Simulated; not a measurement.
**SiO₂ under strain: Quadrupolar parameters**

The cell is a structure deposited in the COD, relaxed with PBE at fixed cell and then changed (z stretched by 3 %, ions relaxed).

```yaml
crystal:
  lattice:
    - [7.16000, 0.00000, 0.00000]
    - [0.00000, 7.16000, 0.00000]
    - [0.00000, 0.00000, 7.37480]
  atoms:
    - { symbol: Si, position: [0.27880, 0.26993, 0.27760] }
    - { symbol: Si, position: [0.22120, 0.73007, 0.77760] }
    - { symbol: Si, position: [0.77880, 0.23007, 0.72240] }
    - { symbol: Si, position: [0.72120, 0.76993, 0.22240] }
    - { symbol: Si, position: [0.00951, 0.02290, 0.02166] }
    - { symbol: Si, position: [0.49049, 0.97710, 0.52166] }
    - { symbol: Si, position: [0.50951, 0.47710, 0.97834] }
    - { symbol: Si, position: [0.99049, 0.52290, 0.47834] }
    - { symbol: O, position: [0.13546, 0.14241, 0.16179] }
    - { symbol: O, position: [0.36454, 0.85759, 0.66179] }
    - { symbol: O, position: [0.63546, 0.35759, 0.83821] }
    - { symbol: O, position: [0.86454, 0.64241, 0.33821] }
    - { symbol: O, position: [0.63117, 0.65060, 0.05679] }
    - { symbol: O, position: [0.86883, 0.34940, 0.55679] }
    - { symbol: O, position: [0.13117, 0.84940, 0.94321] }
    - { symbol: O, position: [0.36883, 0.15060, 0.44321] }
    - { symbol: O, position: [0.05507, 0.65579, 0.64582] }
    - { symbol: O, position: [0.55507, 0.84421, 0.35418] }
    - { symbol: O, position: [0.94493, 0.15579, 0.85418] }
    - { symbol: O, position: [0.44493, 0.34421, 0.14582] }
    - { symbol: O, position: [0.67141, 0.05254, 0.63298] }
    - { symbol: O, position: [0.32859, 0.55254, 0.86702] }
    - { symbol: O, position: [0.82859, 0.94746, 0.13298] }
    - { symbol: O, position: [0.17141, 0.44746, 0.36702] }
```

Atoms are numbered from 1 in the order listed; like atoms form one site, named after its first atom.

The numbers come from a DFT calculation (PBE, plane waves and PAW, scalar-relativistic, 420 eV cutoff, Γ-centred 4×4×4 k-points, Fermi–Dirac smearing 0.02 eV).

C_Q = eQV_zz/h, which is 24.18 MHz for Q = 1 b and V_zz = 10²¹ V/m²; η = (V_xx − V_yy)/V_zz.

¹⁷O: I = 5/2, Q = -25.58 mb. Quadrupole moments are those of Pyykkö's year-2017 table.

Problem. What field gradients does the calculation give at each kind of site?

Solution. 

| site | atoms (order as listed) | first shell | V_zz (10²¹ V/m²) | η | C_Q (MHz) |
| --- | --- | --- | --- | --- | --- |
| Si1 | 1, 2, 3, 4 | 4 O at 1.62–1.63 Å | 0.41 | 0.98 | – |
| Si5 | 5, 6, 7, 8 | 4 O at 1.62–1.63 Å | -0.35 | 0.56 | – |
| O9 | 9, 10, 11, 12 | 2 Si at 1.62 Å, angle 172° | 10.67 | 0.03 | -6.60 |
| O13 | 13, 14, 15, 16 | 2 Si at 1.62 Å, angle 152° | 10.08 | 0.08 | -6.24 |
| O17 | 17, 18, 19, 20 | 2 Si at 1.63 Å, angle 149° | 9.95 | 0.17 | -6.15 |
| O21 | 21, 22, 23, 24 | 2 Si at 1.63 Å, angle 147° | 9.90 | 0.20 | -6.12 |

At O13, O17 and O21 V_zz runs parallel to the line that joins its two neighbours (within 2°) in each case. At O9 V_zz points along the line of its two bonds (within 1°).

Si has no stable isotope with a ground-state quadrupole moment in the table, so no C_Q is given.

The database positions were far from equilibrium, so the relaxed structure may not be the compound's real one. Where η is near 1 the sign of V_zz means little.

Time and hardware: the run behind this (24 atoms in its input) took 43 s (wall time) on 4 threads of Intel Xeon 6975P-C (Granite Rapids), with a peak memory of 1.5 GiB. Command: `dft run input.yaml --threads 4 --pin off --max-ram 8192MiB --backend cpu --events-out ev --progress --plain --runs-dir out`. The host was shared, so the time is rough. The program was a development build.
